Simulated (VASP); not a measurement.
A run of VASP 6.6.1 is set up as follows.

Contents of INCAR:

```
SYSTEM = W3C4
ALGO = Fast
DIPOL = 0.5 0.5 0.351
EDIFF = 1E-6
ENCUT = 520
GGA = PE
IDIPOL = 3
ISIF = 2
ISMEAR = 1
IVDW = 12
LASPH = .TRUE.
LCHARG = .FALSE.
LDIPOL = .TRUE.
LREAL = .FALSE.
LWAVE = .FALSE.
NBANDS = 38
NELM = 100
PREC = Accurate
SIGMA = 0.1
```

Contents of KPOINTS:

```
k-points
0
G
  15 15 1
  0 0 0
```

POSCAR

```
W3C4
1.0
    1.4602435473      2.5292160153      0.0000000000
   -2.9204870946      0.0000000000      0.0000000000
    0.0000000000      0.0000000000     28.5828597884
C W
4 3
Direct
    0.6666666667      0.3333333333      0.2099160142
    0.6666666667      0.3333333333      0.3013825742
    0.6666666667      0.3333333333      0.3996603842
    0.6666666667      0.3333333333      0.4972140473
    0.0000000000      0.0000000000      0.2482017344
    0.0000000000      0.0000000000      0.3498770085
    0.0000000000      0.0000000000      0.4492800595
```

Potentials or basis: VASP PAW PBE potentials, release 64 (C, W_sv).

Launch:

```console
$ cat potpaw_PBE.64/C/POTCAR potpaw_PBE.64/W_sv/POTCAR > POTCAR
$ mpirun -np 1 vasp_std > vasp.out
```

(1) Predict the largest force.

(2) Predict the dispersion energy per atom.

(3) Estimate the band gap on the k mesh.

Answers

(1) 5.087 eV/Å.

(2) -0.329 eV.

(3) none (metal or under the smearing width).

Run time: the PBE+D3(BJ) single point behind this (7 atoms in its input) took 9.4 min on one MPI rank of Intel Xeon Platinum 8375C (Ice Lake). The host was shared, so the time is rough.
